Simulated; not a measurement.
A run of the program is set up as follows.

input

```
crystal:
  lattice:
    - [3.1038, 0.0, 0.0]
    - [-1.5519, 2.68797, 0.0]
    - [0.0, 0.0, 5.40108]
  atoms:
    - { symbol: Zr, position: [0.0, 0.0, 0.0] }
    - { symbol: As, position: [0.0, 0.0, 0.5] }
hamiltonian:
  xc: hse06
  pseudopotentials: { kind: paw_fr }
magnetization:
  noncollinear: true
  spin_orbit: true
kpoints:
  mp_grid: { grid: [4, 4, 2] }
scf:
  occupations: { method: fermi_dirac, width: 0.05 }
output:
  forces: true
  stress: true
  eigenvalues: true
```

(1) Estimate the pressure.

(2) Estimate the band gap on the k mesh.

Answers

(1) -1.1 GPa.

(2) none (metal or under the smearing width).

Caveat: the k mesh is coarse (spacing up to 0.58 Å⁻¹), so the values aren't converged, least of all with exact exchange; the PAW data sets come from PBE, with cores solved anew for the run's functional, which leaves a small shift of forces and pressure; the thresholds are loose for stress.

Run time: the HSE06 single point with spin-orbit coupling behind this (2 atoms in its input) took 38 s on one NVIDIA H100 GPU, with 2 threads of AMD EPYC 7R13 (Zen 3). The host was shared, and the program was a development build.
